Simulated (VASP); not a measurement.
The system is GePd.

```
CELL_PARAMETERS angstrom
3.17167 0.00000 0.00000
0.00000 3.17167 0.00000
0.00000 0.00000 3.17167
ATOMIC_POSITIONS crystal
Ge 0.00000 0.00000 0.00000
Pd 0.50000 0.50000 0.50000
```

The cell was built by a generator and needn't be a form met in nature.

Base run:

* Program: VASP 6.6.1
* Functional: PBE
* Potentials or basis: VASP PAW PBE potentials, release 64 (Ge_d, Pd)
* Cutoff: 520 eV
* k mesh: 8 × 8 × 8
* Occupations: fermi-dirac, width 0.05 eV
* Spin: no spin polarisation
* Hubbard terms: Pd d U = 5 eV

Its results: band gap on the k mesh none (metal or under the smearing width); pressure -4.5 GPa.

Task: The run is repeated on the same cell with these changes: hubbard terms from Pd d U = 5 eV to none. What comes out?

Result: Band gap on the k mesh none (metal or under the smearing width); pressure 0.4 GPa.

Caveats: U without spin polarisation on a metal has little footing (some runs); the U is typed as a test and isn't derived for this compound (some runs).

Not every run made on this cell is shown here.

Wall-clock times with 2 atoms in the input: PBE single point, 6.9 s; PBE+U single point, 7 s. They ran on one MPI rank of Intel Xeon Platinum 8488C (Sapphire Rapids). Launch command: `mpirun -np 1 vasp_std > vasp.out`. The times give a sense of scale, and aren't a controlled comparison. The hosts were shared with other jobs.
